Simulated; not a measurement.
Theory: DFT PBE, scalar-relativistic, plane waves, PAW. Settings: cutoff 420 eV, Γ-centred meshes spaced at most about 0.3 Å⁻¹, and about 0.25 Å⁻¹ or finer for metals (2π included), Gaussian smearing. No spin polarisation.

Energies over the elements count from the elements' standard structures at the same level (N₂ as a molecule), with no fitted energy shifts.

These are static total energies at zero pressure. Larger cells and other orderings weren't all tried, so the list isn't exhaustive.

A search for LuSc₂N₃ gave 6 distinct relaxed structures. Coordination counts N atoms around Lu and Sc (those within 1.25 times the shortest such distance or 1.15 times the sum of covalent radii; a plus sign parts nearer from farther groups; a slash parts the counts of unlike sites). Cells relaxed within their symmetry can be saddle points.

**Question.** Which structure of LuSc₂N₃ came out lowest?

**Answer.** The one with space group R-3m (No. 166), reached from: Eu2Al3Ag type (R-3m). It has a = 5.904 Å, c = 9.405 Å, 15.8 Å³/atom, no gap on the mesh. Lu has 6 N at 2.32 Å, 2 Sc at 2.76 Å and 6 Sc at 3.43 Å; Sc has 3 N at 2.08 Å, 1 Lu at 2.76 Å and 3 Lu at 3.43 Å; N is surrounded by 2 Sc at 2.08 Å and 2 Lu at 2.32 Å. Its energy over the elements is −0.98 eV/atom. It lies below the elements, which doesn't yet make it stable against other compounds or structures. An observed structure of this formula, if there is one, may be missing.

```
CELL_PARAMETERS angstrom
2.95216 1.70443 3.13504
-2.95216 1.70443 3.13504
0.00000 -3.40886 3.13504
ATOMIC_POSITIONS crystal
Lu 0.50000 0.50000 0.50000
Sc 0.20603 0.20603 0.20603
Sc 0.79397 0.79397 0.79397
N 0.00000 0.50000 0.50000
N 0.50000 0.50000 0.00000
N 0.50000 0.00000 0.50000
```

**Question.** How much higher is the P4mm structure with 15.4 Å³/atom and coordination Lu 1, Sc 4/8 (reached from: random cell)?

**Answer.** 0.64 eV/atom. It has no gap on its mesh.

**Question.** How much higher is the P6/mmm structure with 13.1 Å³/atom and coordination Lu 2+6, Sc 2+3 (reached from: random cell)?

**Answer.** 0.60 eV/atom. It has no gap on its mesh.

Some types were kept out of the candidates beforehand, so the set may lack a known form.
